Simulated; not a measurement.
Here is an unrelaxed guess for AlIn5Sb6.

```
CELL_PARAMETERS angstrom
4.24147 0.00000 0.00000
0.00000 4.24147 0.00000
0.00000 0.00000 17.99502
ATOMIC_POSITIONS crystal
Al 0.00000 0.00000 0.00000
In 0.00000 0.00000 0.66667
In 0.50000 0.50000 0.83333
In 0.50000 0.50000 0.16667
In 0.00000 0.00000 0.33333
In 0.50000 0.50000 0.50000
Sb 0.50000 0.00000 0.91667
Sb 0.00000 0.50000 0.08333
Sb 0.50000 0.00000 0.25000
Sb 0.00000 0.50000 0.41667
Sb 0.50000 0.00000 0.58333
Sb 0.00000 0.50000 0.75000
```

Level of theory: DFT PBE, scalar-relativistic, plane waves, PAW. Cutoff 420 eV; k points 4×4×1 on the computed 12-atom cell (Γ-centred); Gaussian smearing, width 0.10 eV; no spin polarisation.

The zero of energy is the elements' standard structures at the same level; no fitted shifts are applied.

Q: Estimate its pressure, forces and energy as it stands.

A: The pressure is 20.5 GPa (the mean over three directions, positive in compression), the largest force is 1.75 eV/Å, and the energy is +0.33 eV/atom against the elements. The shortest distance is 2.60 Å.

Q: Is it a good guess?

A: A rough one: relaxing gains about 0.46 eV/atom (the start's value is from the coarse mesh, so the gain is rough) in 11 ionic steps and ends at −0.13 eV/atom on the finer mesh. The symmetry stays P-4m2 (No. 115). The volume per atom grows by 31.1 %, from 27.0 to 35.4 Å³. The shortest distance goes from 2.60 Å (Al–Sb and In–Sb) to 2.74 Å (Al–Sb). Conventional cell: a = 4.640 Å, c = 19.709 Å. Al is surrounded by 4 Sb at 2.74 Å; In on a site of symmetry 2mm is surrounded by 4 Sb at 2.86 Å; Sb on its first site has 2 Al at 2.74 Å and 2 In at 2.87 Å; 4 more sites not described.

The last run used an 8×8×2 mesh (in the run's order of axes) for its 12-atom cell and Gaussian smearing of 0.10 eV. Spin–orbit coupling, which can matter for Sb, is left out. The relaxation can't lower the symmetry of the start, and the grade says only how near the guess is to its own end. Symmetry constrained the relaxation, so the result can be a saddle point.

Wall times with 12 atoms in the input, where recorded: PBE single point, 25 s; PBE cell relaxation (2 runs), 3 to 19 min each. They ran on one thread of Intel Xeon at 2.5 GHz (Skylake/Cascade Lake). Launch command: `dft run input.yaml --threads 1 --pin off --max-ram 2560MiB --backend cpu --events-out ev --progress --plain --runs-dir out`. Each time covers all that its run computed. The hosts were shared, so the times are rough. The program was a development build.
